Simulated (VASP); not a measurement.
# Mg2Si in VASP: one cell, several levels of theory

Aim: gap, levels, forces and stress of Mg2Si (antifluorite), under +3.0 % equal strain in all directions at fixed geometry. Runs: PBE, r2SCAN. The results are then set beside those of the unnamed code for the same cell.

The runs shown are made with VASP 6.6.1. PAW datasets, plane waves. Computed at 0 K without zero-point motion; spin polarisation is off.

## Step 1: The structure to begin with

The cell comes from an earlier relaxation with r2SCAN in another program.

The symmetry is Fm-3m (No. 225, cubic); a = 6.528 Å in the conventional setting, 23.18 Å³ an atom. Near Si stand 8 Mg at 2.83 Å; near Mg stand 4 Si at 2.83 Å.

Coordinates:

```cif
data_structure
_symmetry_space_group_name_H-M 'P 1'
_symmetry_Int_Tables_number 1
_cell_length_a 4.6160
_cell_length_b 4.6160
_cell_length_c 4.6160
_cell_angle_alpha 60.000
_cell_angle_beta 60.000
_cell_angle_gamma 60.000
_cell_volume 69.55
loop_
_atom_site_label
_atom_site_type_symbol
_atom_site_fract_x
_atom_site_fract_y
_atom_site_fract_z
_atom_site_occupancy
Si1 Si 0.00000 0.00000 0.00000 1
Mg1 Mg 0.25000 0.25000 0.25000 1
Mg2 Mg 0.75000 0.75000 0.75000 1
```

## Step 2: PBE at this geometry

The input, INCAR:

```
ENCUT = 520.000000
SIGMA = 0.020000
EDIFF = 1.00e-07
GGA = PE
PREC = Accurate
IBRION = -1
ISIF = 2
ISMEAR = -1
NBANDS = 11
NELM = 120
NSW = 0
LASPH = .TRUE.
LCHARG = .FALSE.
LWAVE = .FALSE.
LREAL = .FALSE.
```

The input, KPOINTS:

```
KPOINTS created by Atomic Simulation Environment
0
Gamma
8 8 8
0 0 0
```

The input, KPOINTS_OPT:

```
special points
7
Reciprocal
0.0000000000 0.0000000000 0.0000000000 1
0.5000000000 0.0000000000 0.5000000000 1
0.6250000000 0.2500000000 0.6250000000 1
0.3750000000 0.3750000000 0.7500000000 1
0.5000000000 0.5000000000 0.5000000000 1
0.5000000000 0.2500000000 0.7500000000 1
0.0000000000 0.5000000000 0.5000000000 1
```

The input, POSCAR:

```
Si Mg
 1.0000000000000000
     0.0000000000000000    3.2640320809999999    3.2640320809999999
     3.2640320809999999    0.0000000000000000    3.2640320809999999
     3.2640320809999999    3.2640320809999999    0.0000000000000000
 Si  Mg
   1   2
Cartesian
  0.0000000000000000  0.0000000000000000  0.0000000000000000
  1.6320160404999999  1.6320160404999999  1.6320160404999999
  4.8960481214999998  4.8960481214999998  4.8960481214999998
```

Potentials: the recommended PBE PAW datasets, 8 valence electrons in the neutral cell.

Run with:

```bash
> mpirun -np 1 vasp_std
```

Printed to the terminal (iteration lines stand in OSZICAR):

```text
POSCAR found type information on POSCAR SiMg
 POSCAR found :  2 types and       3 ions
 LDA part: xc-table for (Slater+PW92), standard interpolation
 POSCAR, INCAR and KPOINTS ok, starting setup
 FFT: planning ... GRIDC
 FFT: planning ... GRID_SOFT
 FFT: planning ... GRID
 WAVECAR not read
 entering main loop
 Start KPOINTS_OPT (optional k-point list driver)
k-point batch [1-7\7]
```

OSZICAR:

```text
N       E                     dE             d eps       ncg     rms          rms(c)
DAV:   1     0.424417741726E+01    0.42442E+01   -0.25396E+03   638   0.511E+02
DAV:   2    -0.882325202924E+01   -0.13067E+02   -0.12307E+02   824   0.644E+01
DAV:   3    -0.940037484626E+01   -0.57712E+00   -0.57555E+00   816   0.109E+01
DAV:   4    -0.940478653573E+01   -0.44117E-02   -0.44111E-02   770   0.121E+00
DAV:   5    -0.940483621436E+01   -0.49679E-04   -0.49677E-04   787   0.127E-01    0.336E+00
DAV:   6    -0.891160130194E+01    0.49323E+00   -0.10850E+00   713   0.338E+00    0.178E+00
DAV:   7    -0.885058707088E+01    0.61014E-01   -0.35075E-01   750   0.210E+00    0.877E-01
DAV:   8    -0.885026942960E+01    0.31764E-03   -0.14878E-02   692   0.611E-01    0.252E-01
DAV:   9    -0.885007721122E+01    0.19222E-03   -0.72308E-04   754   0.117E-01    0.134E-01
DAV:  10    -0.885016717443E+01   -0.89963E-04   -0.23871E-04   712   0.664E-02    0.496E-02
DAV:  11    -0.885015711196E+01    0.10062E-04   -0.22864E-05   757   0.177E-02    0.193E-02
DAV:  12    -0.885015678998E+01    0.32198E-06   -0.10539E-05   692   0.128E-02    0.393E-03
DAV:  13    -0.885015680673E+01   -0.16749E-07   -0.24324E-07   739   0.275E-03
   1 F= -.88501568E+01 E0= -.88501549E+01  d E =-.377176E-05
       N       E                     dE             ncg
DAV:   1     0.361515188730E+03   -0.15333E+04      154
DAV:   2     0.274140561062E+03   -0.87375E+02      194
DAV:   3     0.270354761517E+03   -0.37858E+01      209
DAV:   4     0.270328732393E+03   -0.26029E-01      222
DAV:   5     0.270328489822E+03   -0.24257E-03      194
DAV:   6     0.270328485910E+03   -0.39121E-05      203
DAV:   7     0.270328485835E+03   -0.74729E-07      202
```

The lines after F= are the extra pass for the points of KPOINTS_OPT, at fixed density; their E is not a total energy.

OUTCAR, selected sections:

```text
k-points           NKPTS =     29   k-points in BZ     NKDIM =     29   number of bands    NBANDS=     11

   NELECT =       8.0000    total number of electrons

   dimension x,y,z NGX =    36 NGY =   36 NGZ =   36
   dimension x,y,z NGXF=    72 NGYF=   72 NGZF=   72

  energy-cutoff  :      520.00
  volume of cell :       69.55
      direct lattice vectors                 reciprocal lattice vectors
     0.000000000  3.264032081  3.264032081    -0.153184769  0.153184769  0.153184769
     3.264032081  0.000000000  3.264032081     0.153184769 -0.153184769  0.153184769
     3.264032081  3.264032081  0.000000000     0.153184769  0.153184769 -0.153184769

 k-points in reciprocal lattice and weights: KPOINTS created by Atomic Simulation Env
   0.00000000  0.00000000  0.00000000       0.002
   0.12500000  0.00000000  0.00000000       0.016
   0.25000000  0.00000000  0.00000000       0.016
   0.37500000  0.00000000  0.00000000       0.016
   0.50000000  0.00000000  0.00000000       0.008
   0.12500000  0.12500000  0.00000000       0.012
   0.25000000  0.12500000  0.00000000       0.047
   0.37500000  0.12500000  0.00000000       0.047
[... 21 more k-points ...]

 E-fermi :   3.2421

 k-point     1 :       0.0000    0.0000    0.0000
  band No.  band energies     occupation
      1      -5.6611      2.00000
      2       3.1030      1.99809
      3       3.1030      1.99809
      4       3.1030      1.99809
      5       4.5013      0.00000
      6       5.5617      0.00000
      7       5.5617      0.00000
      8       5.5617      0.00000
      9       8.6598      0.00000
     10       8.6598      0.00000
     11       8.8081      0.00000

 k-point     2 :       0.1250    0.0000    0.0000
  band No.  band energies     occupation
      1      -5.5322      2.00000
      2       1.9618      2.00000
      3       2.9559      2.00000
      4       2.9559      2.00000
      5       4.8228      0.00000
      6       5.8197      0.00000
      7       5.8197      0.00000
      8       6.0850      0.00000
      9       8.0610      0.00000
     10       8.0610      0.00000
     11       9.3325      0.00000

 k-point     3 :       0.2500    0.0000    0.0000
  band No.  band energies     occupation
      1      -5.1675      2.00000
      2       0.4159      2.00000
      3       2.6920      2.00000
      4       2.6920      2.00000
      5       4.4610      0.00000
      6       6.0160      0.00000
      7       6.0160      0.00000
      8       7.5437      0.00000
      9       8.0100      0.00000
     10       8.0100      0.00000
     11       8.8728      0.00000

 k-point     4 :       0.3750    0.0000    0.0000
  band No.  band energies     occupation
      1      -4.6696      2.00000
      2      -0.8463      2.00000
      3       2.4987      2.00000
      4       2.4987      2.00000
      5       4.1569      0.00000
      6       5.7556      0.00000
      7       5.7556      0.00000
      8       8.0526      0.00000
      9       9.1488      0.00000
     10       9.1488      0.00000
     11       9.5055      0.00000

 k-point     5 :       0.5000    0.0000    0.0000
  band No.  band energies     occupation
      1      -4.3803      2.00000
      2      -1.3969      2.00000
      3       2.4316      2.00000
      4       2.4316      2.00000
      5       4.0511      0.00000
      6       5.6141      0.00000
      7       5.6141      0.00000
      8       7.9179      0.00000
      9      10.6468      0.00000
     10      10.8677      0.00000
     11      10.8679      0.00000

 k-point     6 :       0.1250    0.1250    0.0000
  band No.  band energies     occupation
      1      -5.4890      2.00000
      2       2.0772      2.00000
      3       2.6325      2.00000
      4       2.6325      2.00000
      5       5.0168      0.00000
      6       5.5184      0.00000
      7       6.2707      0.00000
      8       6.2707      0.00000
      9       7.2459      0.00000
     10       8.8743      0.00000
     11       9.7174      0.00000

 k-point     7 :       0.2500    0.1250    0.0000
  band No.  band energies     occupation
      1      -5.2013      2.00000
      2       0.8815      2.00000
      3       2.3100      2.00000
      4       2.3258      2.00000
      5       4.9111      0.00000
      6       5.7429      0.00000
      7       6.2434      0.00000
      8       6.7207      0.00000
      9       7.9542      0.00000
     10       8.8508      0.00000
     11       9.8633      0.00000

 k-point     8 :       0.3750    0.1250    0.0000
  band No.  band energies     occupation
      1      -4.7363      2.00000
      2      -0.4065      2.00000
      3       1.9135      2.00000
      4       2.1451      2.00000
      5       4.7072      0.00000
      6       5.7532      0.00000
      7       6.5100      0.00000
      8       6.8009      0.00000
      9       9.1649      0.00000
     10       9.7326      0.00000
     11       9.7955      0.00000

 k-point     9 :       0.5000    0.1250    0.0000
  band No.  band energies     occupation
      1      -4.3321      2.00000
      2      -1.2126      2.00000
      3       1.5964      2.00000
      4       2.1752      2.00000
      5       4.6007      0.00000
      6       5.5718      0.00000
      7       6.1582      0.00000
      8       8.1782      0.00000
      9       9.1527      0.00000
     10      10.6273      0.00000
     11      10.8070      0.00000

 k-point    10 :      -0.3750    0.1250    0.0000
  band No.  band energies     occupation
      1      -4.4341      2.00000
      2      -1.0239      2.00000
      3       1.4660      2.00000
      4       2.3833      2.00000
      5       4.7265      0.00000
      6       5.6518      0.00000
      7       6.0250      0.00000
      8       8.3564      0.00000
      9       8.7858      0.00000
     10       9.6349      0.00000
     11      10.5620      0.00000

 k-point    11 :      -0.2500    0.1250    0.0000
  band No.  band energies     occupation
      1      -4.9049      2.00000
      2       0.0017      2.00000
      3       1.5784      2.00000
      4       2.7041      2.00000
      5       5.0243      0.00000
      6       5.9603      0.00000
      7       6.1248      0.00000
      8       7.2355      0.00000
      9       7.4242      0.00000
     10       9.6813      0.00000
     11      10.0230      0.00000

 k-point    12 :      -0.1250    0.1250    0.0000
  band No.  band energies     occupation
      1      -5.3237      2.00000
      2       1.2227      2.00000
      3       2.0818      2.00000
      4       2.9826      2.00000
      5       5.2687      0.00000
      6       5.7633      0.00000
      7       5.9430      0.00000
      8       6.7334      0.00000
      9       7.2279      0.00000
     10       8.5488      0.00000
     11      10.0544      0.00000

 k-point    13 :       0.2500    0.2500    0.0000
  band No.  band energies     occupation
      1      -4.9985      2.00000
      2       0.7108      2.00000
      3       1.9245      2.00000
      4       1.9245      2.00000
      5       4.1769      0.00000
      6       4.8816      0.00000
      7       7.6441      0.00000
      8       7.6441      0.00000
      9       7.9686      0.00000
     10       9.5170      0.00000
     11      11.5090      0.00000

 k-point    14 :       0.3750    0.2500    0.0000
  band No.  band energies     occupation
      1      -4.6053      2.00000
      2      -0.0996      2.00000
      3       1.3261      2.00000
      4       1.7132      2.00000
      5       4.1266      0.00000
      6       4.8518      0.00000
      7       7.4602      0.00000
      8       7.8454      0.00000
      9       9.7288      0.00000
     10      10.3027      0.00000
     11      11.2588      0.00000

 k-point    15 :       0.5000    0.2500    0.0000
  band No.  band energies     occupation
      1      -4.1886      2.00000
      2      -0.7976      2.00000
      3       0.6266      2.00000
      4       1.7235      2.00000
      5       4.0586      0.00000
      6       6.1039      0.00000
      7       7.2305      0.00000
      8       7.4650      0.00000
      9      10.2318      0.00000
     10      10.6309      0.00000
     11      11.5041      0.00000

 k-point    16 :      -0.3750    0.2500    0.0000
  band No.  band energies     occupation
      1      -4.1210      2.00000
      2      -0.8477      2.00000
      3       0.2354      2.00000
      4       1.9510      2.00000
      5       4.2882      0.00000
      6       6.8614      0.00000
      7       7.1776      0.00000
      8       7.9123      0.00000
      9       8.6913      0.00000
     10       8.9685      0.00000
     11      11.2730      0.00000

[... the tables of k-points 17 to 29 left out ...]

  Total       -1.5850552     -1.5850552     -1.5850552     -0.0000000     -0.0000000      0.0000000
  in kB      -36.5141936    -36.5141936    -36.5141936     -0.0000000     -0.0000000      0.0000000
  external PRESSURE =     -36.5141936 kB  Pullay stress =       0.0000000 kB

 POSITION                                       TOTAL-FORCE (eV/Angst)
 -----------------------------------------------------------------------------------
      0.00000      0.00000      0.00000        -0.000000     -0.000000     -0.000000
      1.63202      1.63202      1.63202        -0.000000      0.000000     -0.000000
      4.89605      4.89605      4.89605         0.000000      0.000000      0.000000
 -----------------------------------------------------------------------------------
    total drift:                               -0.000000     -0.000000     -0.000000

  FREE ENERGIE OF THE ION-ELECTRON SYSTEM (eV)
  ---------------------------------------------------
  free  energy   TOTEN  =        -8.8501568067 eV

  energy  without entropy=       -8.8501530350  energy(sigma->0) =       -8.85015492
```

Hardware: 1 MPI rank of Intel Xeon Platinum 8488C, shared host.

The levels at the points of KPOINTS_OPT are read from vasprun.xml.

Levels at the named points, in eV from the top of band v (v: the last filled band by count, c: the next):

| point | v−1 | v | c | c+1 |
| --- | --- | --- | --- | --- |
| Γ | 0.00 | 0.00 | 1.40 | 2.46 |
| X | -1.83 | -1.83 | 0.29 | 0.30 |
| U | -3.25 | -1.53 | 0.67 | 2.83 |
| K | -3.25 | -1.53 | 0.67 | 2.83 |
| L | -0.67 | -0.67 | 0.95 | 2.51 |
| W | -3.43 | -2.47 | 2.64 | 3.32 |

PBE gives an indirect gap of 0.29 eV, from Γ to X; the least direct gap is 1.40 eV. The pressure is -3.65 GPa; the forces vanish within 0.01 eV/Å.

(Part 1 of 2 ends here.)

Wall times with 3 atoms in the input: PBE single point, 34 s; r2SCAN single point, 78 s. They ran on one MPI rank of Intel Xeon Platinum 8488C. This isn't a like-for-like benchmark. The machines were shared with other jobs.
